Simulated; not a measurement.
The guess for B3As4 was proposed by analogy with related compounds (P-43m, No. 215). Its size is a guess.

```cif
data_structure
_symmetry_space_group_name_H-M 'P-43m'
_symmetry_Int_Tables_number 215
_cell_length_a 4.8300
_cell_length_b 4.8300
_cell_length_c 4.8300
_cell_angle_alpha 90.000
_cell_angle_beta 90.000
_cell_angle_gamma 90.000
_cell_volume 112.68
loop_
_atom_site_label
_atom_site_type_symbol
_atom_site_symmetry_multiplicity
_atom_site_Wyckoff_symbol
_atom_site_fract_x
_atom_site_fract_y
_atom_site_fract_z
_atom_site_occupancy
B1 B 3 c 0.50000 0.00000 0.50000 1
As1 As 4 e 0.75000 0.75000 0.25000 1
```

Computed with DFT PBE, scalar-relativistic, plane waves, PAW. Cutoff 420 eV, Gaussian smearing, Γ-centred meshes. Cell and atoms relax first on a coarse mesh, the cell is then made exact in the group found at 0.06 to 0.08 Å, and last on a converged mesh; the steps can't lower the symmetry of their start. No spin polarisation.

A guess keeps its type if space group and coordination stay and the shape of the cell changes little (axis ratios within about 15 %, angles within 6°); the volume may change.

Problem. Will the relaxed cell still be of the starting type?

Solution. It keeps its type. The symmetry stays P-43m (No. 215). The volume per atom shrinks by 3.7 %, from 16.1 to 15.5 Å³. The shortest distance goes from 2.09 Å (B–As) to 2.07 Å (B–As). Counting neighbours within 15 % of an atom's shortest distance, the start has As 3, B 4 and the end As 3, B 4.

Formation energies are uncorrected and refer to the elements' standard structures at the same level.

Problem. At what energy does it end?

Solution. +0.22 eV/atom. A positive value: parting into the elements would lower its energy.

The last run used a 6×6×6 mesh for its 7-atom cell and Gaussian smearing of 0.10 eV. An odd number of electrons in the primitive cell allows no gap without spin; a larger cell or a magnetic state could open one. The cell is a metal run without spin; a magnetic state may lie lower. The reference form of As is held partly by dispersion forces, which this level lacks. A later test with randomly moved atoms came back to the same energy, though modes that don't fit the test's cell weren't probed.

Cost: of two of the runs behind this (PBE cell relaxation; inputs of 7 atoms), the shorter needed 18 s of wall time and the longer 41 s, on one thread of Arm Neoverse V1. Launch command: `dft run input.yaml --threads 1 --pin off --max-ram 2560MiB --backend cpu --events-out ev --progress --plain --runs-dir out`. The hosts were shared with other jobs. The program was a development build.
